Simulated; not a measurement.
Level of theory: DFT PBE, scalar-relativistic, plane waves, PAW. All cells share a 420 eV cutoff and Γ-centred k meshes spaced at most about 0.3 Å⁻¹ (about 0.25 or finer for metals, 2π included). No spin polarisation.

Temperature and zero-point effects are left out.

Two relaxed structures of ScBSbP3:

1.

```cif
data_structure
_symmetry_space_group_name_H-M 'P-6m2'
_symmetry_Int_Tables_number 187
_cell_length_a 6.4516
_cell_length_b 6.4516
_cell_length_c 3.0863
_cell_angle_alpha 90.000
_cell_angle_beta 90.000
_cell_angle_gamma 120.000
_cell_volume 111.25
loop_
_atom_site_label
_atom_site_type_symbol
_atom_site_symmetry_multiplicity
_atom_site_Wyckoff_symbol
_atom_site_fract_x
_atom_site_fract_y
_atom_site_fract_z
_atom_site_occupancy
Sc1 Sc 1 a 0.00000 0.00000 0.00000 1
B1 B 1 c 0.33333 0.66667 0.00000 1
Sb1 Sb 1 e 0.66667 0.33333 0.00000 1
P1 P 3 k 0.06615 0.53308 0.50000 1
```

2.

```cif
data_structure
_symmetry_space_group_name_H-M 'Pmmm'
_symmetry_Int_Tables_number 47
_cell_length_a 3.5270
_cell_length_b 4.2142
_cell_length_c 8.6572
_cell_angle_alpha 90.000
_cell_angle_beta 90.000
_cell_angle_gamma 90.000
_cell_volume 128.67
loop_
_atom_site_label
_atom_site_type_symbol
_atom_site_symmetry_multiplicity
_atom_site_Wyckoff_symbol
_atom_site_fract_x
_atom_site_fract_y
_atom_site_fract_z
_atom_site_occupancy
Sc1 Sc 1 a 0.00000 0.00000 0.00000 1
B1 B 1 c 0.00000 0.00000 0.50000 1
Sb1 Sb 1 g 0.00000 0.50000 0.50000 1
P1 P 2 t 0.50000 0.50000 0.73859 1
P2 P 1 f 0.50000 0.50000 0.00000 1
```

Task: Which is lower in energy, and by how much?

Result: Cell 1 is lower, by 146 meV/atom. Cell 1 has space group P-6m2 (No. 187), 18.5 Å³/atom and no gap on its mesh; cell 2 has space group Pmmm (No. 47), 21.4 Å³/atom and no gap. The shortest distance is 2.15 Å (B–P) in cell 1 and 2.11 Å (B–Sb) in cell 2. Cell 2 holds P–P units of three or more atoms (shortest 2.26 Å); in cell 1 the shortest P–P distance is 2.59 Å, near bonding range too. The denser one is the lower, and pressure would at first widen the difference. Even the lower one lies +0.54 eV/atom against the reference forms of the elements (uncorrected), so neither is stable at this level. In cell 1, Sc is surrounded by 2 Sc at 3.09 Å; B has 6 P at 2.15 Å; Sb has 6 P at 2.71 Å and 2 Sb at 3.09 Å; around P lie 2 B at 2.15 Å, 2 P at 2.59 Å and 2 Sb at 2.71 Å. In cell 2, Sc has 4 P at 2.75 Å; B has 2 Sb at 2.11 Å; around Sb lie 2 B at 2.11 Å and 4 P at 2.72 Å; around P on a site of symmetry mm2 lie 1 P at 2.26 Å and 2 Sb at 2.72 Å; 1 more site not described. Both come from invented guesses. The lowest form computed isn't among them: it has space group P3m1 (No. 156), 21.7 Å³/atom and lies 0.50 eV/atom below the best shown.

Spin–orbit coupling, which can matter for Sb, is left out. Cells relaxed within their symmetry can be saddle points. Some candidate types were left out of the draw beforehand, so a known form may be missing.
